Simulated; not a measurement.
All numbers below come from DFT PBE, scalar-relativistic, plane waves, PAW, and for the lanthanide a 4f-in-core norm-conserving potential. All cells share a 690 eV cutoff and Γ-centred k meshes spaced at most about 0.3 Å⁻¹ (about 0.25 or finer for metals, 2π included). No spin polarisation.

Energies over the elements count from the elements' standard structures at the same level (N₂ as a molecule), with no fitted energy shifts.

These are static total energies at zero pressure. The comparison covers the computed candidates alone. The zero gap may come from the functional, which often closes small gaps.

A search for TbN gave 4 distinct relaxed structures, 1 of them from databases. Coordination counts N atoms around Tb (those within 1.25 times the shortest such distance or 1.15 times the sum of covalent radii, 1.27 where that leaves under three).

Problem. Which structure of TbN came out lowest?

Solution. The one with the rock salt type, space group Fm-3m (No. 225), reached from: a Materials Project cell. It has a = 4.936 Å, 15.0 Å³/atom, no gap on the mesh. Tb has 6 N at 2.47 Å; around N lie 6 Tb at 2.47 Å. Its energy over the elements is −1.63 eV/atom. It is a structure that the Crystallography Open Database (COD) lists.

```yaml
crystal:
  lattice:
    - [0.00000, 2.46805, 2.46805]
    - [2.46805, 0.00000, 2.46805]
    - [2.46805, 2.46805, 0.00000]
  atoms:
    - { symbol: Tb, position: [0.00000, 0.00000, 0.00000] }
    - { symbol: N, position: [0.50000, 0.50000, 0.50000] }
```

Problem. How much higher is the Pm-3m structure with 13.7 Å³/atom and coordination Tb 8 (reached from: HoIr type (Pm-3m))?

Solution. 0.91 eV/atom. It has the caesium chloride type. It has no gap on its mesh.

Problem. How much higher is the F-43m structure with 18.5 Å³/atom and coordination Tb 4 (reached from: ZnO type (F-43m))?

Solution. 207 meV/atom. It has the zinc blende type. Its gap on the mesh is 1.89 eV.

Some structure types and database cells were kept out of the candidates from the start, so a known form may be missing.

The lanthanide is trivalent by construction, without f bands, f moments or other valences. The reference runs of the other elements, and any phases without the lanthanide, used 420 eV, which shifts energies against them by under 10 meV/atom. The lanthanide's reference is the lowest of its hcp, dhcp and fcc cells.
